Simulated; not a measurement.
# Relaxing tantalum (diamond)

Theory: DFT, PBEsol, plane waves (420 eV) with PAW, scalar-relativistic. (PAW data from PBE, frozen cores regenerated.)

k-point mesh 9×9×9, Fermi-Dirac smearing 0.1 eV, no spin polarisation. Cell and atoms relax.

Starting structure:

```yaml
crystal:
  lattice:
    - [0.0, 2.8998653517, 2.8998653517]
    - [2.8998653517, 0.0, 2.8998653517]
    - [2.8998653517, 2.8998653517, 0.0]
  atoms:
    - { symbol: Ta, position: [0.125, 0.125, 0.125] }
    - { symbol: Ta, position: [0.875, 0.875, 0.875] }
hamiltonian:
  xc: pbesol
  pseudopotentials:
    kind: paw
    paw:
      Ta: "pseudopotentials/Ta.paw"
basis:
  ecutwfc: 420
  fft_grid_basis: typed
kpoints:
  mp_grid: { grid: [9, 9, 9], shift: [0, 0, 0] }
magnetization:
  spin_polarized: false
scf:
  occupations: { method: fermi_dirac, width: 0.1 }
relax:
  max_steps: 60
  f_tol: 0.01
  cell: {}
output:
  write_density: true
  write_potential: true
  elf: true
  volumetric_format: npy
```

Question: What cell does the relaxation end in?

Answer: Fd-3m with a = 6.005 Å; 27.06 Å³ per atom against 24.39 at the start (11.0 %).

Question: How much energy does the relaxation gain?

Answer: 72.2 meV per atom.

The PBEsol relaxation behind this (2 atoms in its input) took 3.7 s (wall time) on 2 threads (processor not recorded). The program was a development build.
